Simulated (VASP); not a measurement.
# HfB3 (R-3c) in VASP: a series of runs

One crystal, HfB3, is run at these levels: PBE; tasks: single point.

All numbers are computed with VASP 6.6.1; they aren't measurements. Logs are shortened: lines on timing, memory, paths and dates and some standing lists are left out, and cuts for length are marked.

### Step 1. Starting point

It takes space group R-3c (No. 167, trigonal). The conventional cell has a = 5.304 Å, b = 5.304 Å, c = 9.975 Å, α = 90.00°, β = 90.00°, γ = 120.00°. Around Hf (site symmetry -3) lie 12 B at 2.42 to 2.68 Å. Around B (site symmetry 2) lie 2 B at 1.69 Å.

The cell was built by a generator and needn't be a form met in nature.

### Step 2. Single point, PBE

INCAR reads:

```
SYSTEM = HfB3
PREC = Accurate
ENCUT = 520
EDIFF = 1E-6
ISMEAR = 0
SIGMA = 0.1
LREAL = .False.
LASPH = .True.
NELM = 80
ALGO = Normal
ISIF = 2
LWAVE = .False.
LCHARG = .False.
GGA = PE
NBANDS = 29
```

KPOINTS reads:

```
regular mesh
0
Gamma
  6 6 6
  0 0 0
```

POSCAR reads:

```
HfB3
1.0
    2.6518294324      1.5310344366      3.3248665219
   -2.6518294324      1.5310344366      3.3248665219
    0.0000000000     -3.0620688733      3.3248665219
Hf B
2 6
Direct
    0.5000000000      0.5000000000      0.5000000000
    0.0000000000      0.0000000000      0.0000000000
   -0.0663111413      0.5663111413      0.7500000000
    0.7500000000     -0.0663111413      0.5663111413
    0.5663111413      0.7500000000     -0.0663111413
    1.0663111413      0.4336888587      0.2500000000
    0.2500000000      1.0663111413      0.4336888587
    0.4336888587      0.2500000000      1.0663111413
```

Potentials or basis: VASP PAW PBE potentials, release 64 (Hf_pv, B).

On the command line:

```sh
$ cat potpaw_PBE.64/Hf_pv/POTCAR potpaw_PBE.64/B/POTCAR > POTCAR
$ mpirun -np 1 vasp_std > vasp.out
```

OUTCAR:

```text
SYSTEM = HfB3
   PREC = Accurate
   ENCUT = 520
   EDIFF = 1E-6
   ISMEAR = 0
   LREAL = .False.
   LASPH = .True.
   NELM = 80
   ISIF = 2
   GGA = PE

 ion  position               nearest neighbor table
   1  0.500  0.500  0.500-   6 2.42   3 2.42   4 2.42   7 2.42   8 2.42   5 2.42   7 2.68   4 2.68
                             3 2.68   6 2.68   8 2.68   5 2.68   2 3.48   2 3.48   2 3.48   2 3.48
   2  0.000  0.000  0.000-   3 2.42   6 2.42   5 2.42   8 2.42   4 2.42   7 2.42   8 2.68   5 2.68
                             3 2.68   6 2.68   4 2.68   7 2.68   1 3.48   1 3.48   1 3.48   1 3.48
   3  0.934  0.566  0.750-   4 1.69   5 1.69   1 2.42   2 2.42   2 2.68   1 2.68
   4  0.750  0.934  0.566-   5 1.69   3 1.69   1 2.42   2 2.42   1 2.68   2 2.68
   5  0.566  0.750  0.934-   4 1.69   3 1.69   2 2.42   1 2.42   2 2.68   1 2.68
   6  0.066  0.434  0.250-   7 1.69   8 1.69   2 2.42   1 2.42   2 2.68   1 2.68
   7  0.250  0.066  0.434-   8 1.69   6 1.69   1 2.42   2 2.42   1 2.68   2 2.68
   8  0.434  0.250  0.066-   7 1.69   6 1.69   2 2.42   1 2.42   2 2.68   1 2.68

  LATTYP: Found a trigonal (rhomboedric) cell.
 ALAT       =     4.5200667222
 COS(alpha) =     0.3116148748

  Lattice vectors:

 A1 = (   2.6518294324,   1.5310344366,   3.3248665219)
 A2 = (  -2.6518294324,   1.5310344366,   3.3248665219)
 A3 = (   0.0000000000,  -3.0620688733,   3.3248665219)

Analysis of symmetry for initial positions (statically):
=====================================================================
 Subroutine PRICEL returns:
 Original cell was already a primitive cell.

 Routine SETGRP: Setting up the symmetry group for a
 trigonal (rhombohedral) supercell.

 Subroutine GETGRP returns: Found 12 space group operations
 (whereof  6 operations were pure point group operations)
 out of a pool of 12 trial point group operations.

The static configuration has the point symmetry S_6 .
 The point group associated with its full space group is D_3d.

Analysis of symmetry for dynamics (positions and initial velocities):
=====================================================================
 Subroutine PRICEL returns:
 Original cell was already a primitive cell.

 Routine SETGRP: Setting up the symmetry group for a
 trigonal (rhombohedral) supercell.

 Subroutine GETGRP returns: Found 12 space group operations
 (whereof  6 operations were pure point group operations)
 out of a pool of 12 trial point group operations.

The dynamic configuration has the point symmetry S_6 .
 The point group associated with its full space group is D_3d.

 Subroutine INISYM returns: Found 12 space group operations
 (whereof  6 operations are pure point group operations),
 and found     1 'primitive' translations

----------------------------------------------------------------------------------------

                                     Primitive cell

  volume of cell :      80.9946

  direct lattice vectors                    reciprocal lattice vectors
     2.651829432  1.531034437  3.324866522     0.188549080  0.108858862  0.100254651
    -2.651829432  1.531034437  3.324866522    -0.188549080  0.108858862  0.100254651
     0.000000000 -3.062068873  3.324866522     0.000000000 -0.217717724  0.100254651

  length of vectors
     4.520066722  4.520066722  4.520066722     0.239691474  0.239691474  0.239691474

  position of ions in fractional coordinates (direct lattice)
     0.500000000  0.500000000  0.500000000
     0.000000000  0.000000000  0.000000000
     0.933688859  0.566311141  0.750000000
     0.750000000  0.933688859  0.566311141
     0.566311141  0.750000000  0.933688859
     0.066311141  0.433688859  0.250000000
     0.250000000  0.066311141  0.433688859
     0.433688859  0.250000000  0.066311141

  ion indices of the primitive-cell ions
   primitive index   ion index
                 1           1
                 2           2
                 3           3
                 4           4
                 5           5
                 6           6
                 7           7
                 8           8

----------------------------------------------------------------------------------------

 KPOINTS: regular mesh

Automatic generation of k-mesh.
 Grid dimensions read from file:
 generate k-points for:    6    6    6

 Generating k-lattice:

  Cartesian coordinates                     Fractional coordinates (reciprocal lattice)
     0.031424847  0.018143144  0.016709109     0.166666667  0.000000000  0.000000000
    -0.031424847  0.018143144  0.016709109     0.000000000  0.166666667  0.000000000
     0.000000000 -0.036286287  0.016709109     0.000000000  0.000000000  0.166666667

  Length of vectors
     0.039948579  0.039948579  0.039948579

  Shift w.r.t. Gamma in fractional coordinates (k-lattice)
     0.000000000  0.000000000  0.000000000

 Subroutine IBZKPT returns following result:
 ===========================================

 Found     32 irreducible k-points:

 Following reciprocal coordinates:
            Coordinates               Weight
  0.000000  0.000000  0.000000      1.000000
  0.166667  0.000000  0.000000      6.000000
  0.333333  0.000000  0.000000      6.000000
  0.500000  0.000000 -0.000000      3.000000
  0.166667  0.166667  0.000000      6.000000
  0.333333  0.166667  0.000000     12.000000
[... 16 lines left out ...]
  0.500000  0.500000  0.166667      6.000000
 -0.333333  0.500000  0.166667     12.000000
 [... further k-points ...]
   k-points           NKPTS =     32   k-points in BZ     NKDIM =     32   number of bands    NBANDS=     29
   number of dos      NEDOS =    301   number of ions     NIONS =      8
   total plane-waves  NPLWV =  46656
   dimension x,y,z NGX =    36 NGY =   36 NGZ =   36
   dimension x,y,z NGXF=    72 NGYF=   72 NGZF=   72
   ions per type =               2   6
   NGX,Y,Z   is equivalent  to a cutoff of  13.24, 13.24, 13.24 a.u.
   NGXF,Y,Z  is equivalent  to a cutoff of  26.48, 26.48, 26.48 a.u.
 SYSTEM =  HfB3
   PREC   = accura    normal or accurate (medium, high low for compatibility)
   ISTART =      0    job   : 0-new  1-cont  2-samecut
   ICHARG =      2    charge: 1-file 2-atom 10-const
   ISPIN  =      1    spin polarized calculation?
   LNONCOLLINEAR =      F non collinear calculations
   LSORBIT =      F    spin-orbit coupling
   LASPH  =      T    aspherical Exc in radial PAW
   ENCUT  =  520.0 eV  38.22 Ry    6.18 a.u.   8.40  8.40  8.40*2*pi/ulx,y,z
   NELM   =     80;   NELMIN=  2; NELMDL= -5     # of ELM steps
   EDIFF  = 0.1E-05   stopping-criterion for ELM
   LREAL  =      F    real-space projection
   EDIFFG = 0.1E-04   stopping-criterion for IOM
   NSW    =      0    number of steps for IOM
   IBRION =     -1    ionic relax: 0-MD 1-quasi-New 2-CG
   NFREE  =      0    steps in history (QN), initial steepest desc. (CG)
   ISIF   =      2    stress and relaxation
   ISYM   =      2    0-nonsym 1-usesym 2-fastsym
   POTIM  = 0.5000    time-step for ionic-motion
   TEBEG  =    0.0;   TEEND  =   0.0 temperature during run
   PSTRESS=    0.0 pullay stress
   NELECT =      38.0000    total number of electrons
   NUPDOWN=      -1.0000    fix difference up-down
   EMIN   =  10.00;   EMAX   =-10.00  energy-range for DOS
   EFERMI =   0.00;   METHOD = LEGACY
   ISMEAR =     0;   SIGMA  =   0.10  broadening in eV -4-tet -1-fermi 0-gaus
   EFERMI_NEDOS =   21; number of points for ismear=-14 and -15
   IALGO  =     38    algorithm
   IMIX   =      4    mixing-type and parameters
     AMIX     =   0.40;   BMIX     =  1.00
     AMIX_MAG =   1.60;   BMIX_MAG =  1.00
  volume/ion in A,a.u.               =      10.12        68.32
  Fermi-wavevector in a.u.,A,eV,Ry     =   1.272089  2.403899 22.017075  1.618209
  Thomas-Fermi vector in A             =   2.404986
   LORBIT       =      0    0 simple, 1 ext, 2 COOP (PROOUT), +10 PAW based schemes
   GGA     = PE    functional components
   LHFCALC =     F    Hartree Fock is set to
   AEXX    =    0.0000 exact exchange contribution
   IVDW    =     0    specifies the selected vdW correction
   LEPSILON=     F    determine dielectric tensor
   LRPA    =     F    only Hartree local field effects (RPA)
 non-spin polarized calculation
 Gauss-broadening in eV      SIGMA  =   0.10
  energy-cutoff  :      520.00
  volume of cell :       80.99
 maximum number of plane-waves:      2199
 NGX is ok and might be reduce to    36
   NGX = 17   NGY = 17   NGZ = 17

 number of electron      38.0000003 magnetization

 Free energy of the ion-electron system (eV)
  ---------------------------------------------------
  ext. energy  EPLUGINS =         0.00000000
  ---------------------------------------------------
  free energy    TOTEN  =       -57.31455267 eV

  energy without entropy =      -57.30729498  energy(sigma->0) =      -57.31092382

 E-fermi :   6.6162     XC(G=0): -12.0347

 val. band max:        6.6147102726   @ k =   0.5000   0.5000   0.0000
 cond. band min:       6.6191847782   @ k =   0.0000   0.0000   0.0000
 fundamental gap:      0.0044745056
 Fermi energy:         6.6161919975

 k-point     1 :       0.0000    0.0000    0.0000
  band No.  band energies     occupation
      1     -24.0195      2.00000
      2     -23.9349      2.00000
      3     -23.9319      2.00000
      4     -23.9319      2.00000
      5     -23.7417      2.00000
      6     -23.7417      2.00000
[... 21 lines left out ...]
     28      12.2153      0.00000
     29      13.0796      0.00000

 k-point     2 :       0.1667    0.0000    0.0000
  band No.  band energies     occupation
      1     -24.0161      2.00000
      2     -23.9428      2.00000
      3     -23.9218      2.00000
      4     -23.9194      2.00000
      5     -23.7573      2.00000
      6     -23.7546      2.00000
[... 21 lines left out ...]
     28      12.1126      0.00000
     29      12.5070      0.00000

 k-point     3 :       0.3333    0.0000    0.0000
  band No.  band energies     occupation
      1     -24.0054      2.00000
      2     -23.9630      2.00000
      3     -23.8922      2.00000
      4     -23.8849      2.00000
      5     -23.7975      2.00000
      6     -23.7898      2.00000
[... 638 lines left out ...]
      5     -23.7682      2.00000
      6     -23.7428      2.00000
[... 21 lines left out ...]
     28      10.8650      0.00000
     29      11.4353      0.00000

 k-point    24 :      -0.3333    0.5000    0.1667
  band No.  band energies     occupation
      1     -24.0460      2.00000
      2     -24.0325      2.00000
      3     -23.9329      2.00000
      4     -23.8550      2.00000
      5     -23.7544      2.00000
      6     -23.7456      2.00000
[... 21 lines left out ...]
     28      11.2509      0.00000
     29      11.5655      0.00000

 [... further k-points ...]
[... 5 lines left out ...]
  --------------------------------------------------------------------------------------
  -------------------------------------------------------------------------------------
  Total        0.0838556      0.0838556     -0.2105396      0.0000000      0.0000000     -0.0000000
  in kB        1.6587713      1.6587713     -4.1647449      0.0000000      0.0000000     -0.0000000
  external PRESSURE =      -0.2824008 kB  Pullay stress =       0.0000000 kB

 VOLUME and BASIS-vectors are now :
 -----------------------------------------------------------------------------
  energy-cutoff  :      520.00
  volume of cell :       80.99
      direct lattice vectors                 reciprocal lattice vectors
     2.651829432  1.531034437  3.324866522     0.188549080  0.108858862  0.100254651
    -2.651829432  1.531034437  3.324866522    -0.188549080  0.108858862  0.100254651
     0.000000000 -3.062068873  3.324866522     0.000000000 -0.217717724  0.100254651

 POSITION                                       TOTAL-FORCE (eV/Angst)
 -----------------------------------------------------------------------------------
      0.00000     -0.00000      4.98730         0.000000     -0.000000     -0.000000
      0.00000      0.00000      0.00000         0.000000      0.000000     -0.000000
      0.97422     -0.00000      7.48095         0.000718      0.000000      0.000000
     -0.48711      0.84370      7.48095        -0.000359      0.000622     -0.000000
     -0.48711     -0.84370      7.48095        -0.000359     -0.000622     -0.000000
     -0.97422     -0.00000      2.49365        -0.000718      0.000000     -0.000000
      0.48711     -0.84370      2.49365         0.000359     -0.000622     -0.000000
      0.48711      0.84370      2.49365         0.000359      0.000622     -0.000000
 -----------------------------------------------------------------------------------
    total drift:                                0.000000      0.000000      0.000000

  FREE ENERGIE OF THE ION-ELECTRON SYSTEM (eV)
  ---------------------------------------------------
  free  energy   TOTEN  =       -57.3145526711 eV

  energy  without entropy=      -57.3072949785  energy(sigma->0) =      -57.31092382
```

It took 98 s on 1 thread of AMD EPYC 7R13 (Zen 3), shared host; peak memory 0.2 GiB.

Results:

| Quantity | Value |
| --- | --- |
| Free energy | -57.3146 eV |
| Pressure | 0.0 GPa |
| Band gap on the k mesh | none (metal or under the smearing width) |

Spin-orbit coupling is left out, which matters for the levels of Hf.

### Step 3. Single point, PBE

This run uses another cell than the first one, of 10.66 Å³/atom, 1.052 times its volume.

INCAR reads:

```
SYSTEM = HfB3
ALGO     = Normal         ! electronic algorithm
EDIFF    = 1E-7           ! SCF threshold, eV
ENCUT    = 520            ! plane-wave cutoff, eV
GGA      = PE             ! functional
ISIF     = 2              ! what is computed and relaxed
ISMEAR   = 0              ! smearing method
LASPH    = .True.         ! aspherical terms in the spheres
LCHARG   = .False.        ! write CHGCAR
LREAL    = .False.        ! projectors in reciprocal space
LWAVE    = .False.        ! write WAVECAR
NBANDS   = 29             ! bands
NELM     = 80             ! most SCF steps
PREC     = Accurate       ! precision mode
SIGMA    = 0.1            ! smearing width, eV
```

KPOINTS reads:

```
k-points
0
Gamma
  6 6 6
  0 0 0
```

POSCAR reads:

```
HfB3
1.0
    2.4453580355      1.4118281200      4.1152534982
   -2.4453580355      1.4118281200      4.1152534982
    0.0000000000     -2.8236562401      4.1152534982
Hf B
2 6
Direct
    0.5000000000      0.5000000000      0.5000000000
    0.0000000000      0.0000000000      0.0000000000
    0.1775000000      0.3225000000      0.7500000000
    0.7500000000      0.1775000000      0.3225000000
    0.3225000000      0.7500000000      0.1775000000
    0.8225000000      0.6775000000      0.2500000000
    0.2500000000      0.8225000000      0.6775000000
    0.6775000000      0.2500000000      0.8225000000
```

Potentials or basis: VASP PAW PBE potentials, release 64 (Hf_pv, B).

On the command line:

```sh
$ cat potpaw_PBE.64/Hf_pv/POTCAR potpaw_PBE.64/B/POTCAR > POTCAR
$ mpirun -np 1 vasp_std > vasp.out
```

Wall time 3.1 min (1 thread of AMD EPYC 7R13 (Zen 3), shared host); peak memory 0.23 GiB.

It converged, with:

```
Free energy            : -21.4544 eV
Pressure               : 107.9 GPa
Largest force          : 2.731 eV/Å
Band gap on the k mesh : none (metal or under the smearing width)
```

Forces on the atoms (eV/Å):
```
Hf   0.000  0.000  0.000
Hf   0.000  0.000  0.000
B   -2.731  0.000  0.000
B    1.366 -2.366  0.000
B    1.366  2.366  0.000
B    2.731  0.000  0.000
B   -1.366  2.366  0.000
B   -1.366 -2.366  0.000
```

Stress tensor (GPa, compression positive):
```
108.40   0.00   0.00
  0.00 108.40   0.00
  0.00   0.00 106.97
```

Levels at points of the mesh, in eV from the Fermi level:
| k point | band 15 | band 16 | band 17 | band 18 | band 19 | band 20 | band 21 | band 22 | band 23 | band 24 |
| --- | --- | --- | --- | --- | --- | --- | --- | --- | --- | --- |
| (0.00, 0.00, 0.00) | -1.18 | -0.98 | -0.73 | -0.73 | 0.96 | 0.96 | 1.11 | 1.87 | 2.87 | 3.47 |
| (0.50, 0.00, 0.00) | -2.98 | -2.98 | -2.50 | -2.50 | 1.80 | 1.80 | 2.14 | 2.14 | 3.30 | 3.30 |
| (0.50, 0.50, 0.00) | -2.98 | -2.55 | -1.57 | -1.51 | -0.85 | -0.61 | 1.43 | 2.49 | 2.57 | 3.41 |
| (0.50, 0.50, 0.50) | -2.88 | -2.88 | -2.88 | -2.88 | 1.96 | 1.96 | 1.96 | 1.96 | 3.77 | 3.77 |

Caveat: the pressure on the cell as given is tens of GPa; forces of over 1 eV/Å show positions far from the minimum, so gaps and moduli don't describe the material at rest. Spin-orbit coupling is left out, which matters for the levels of Hf.
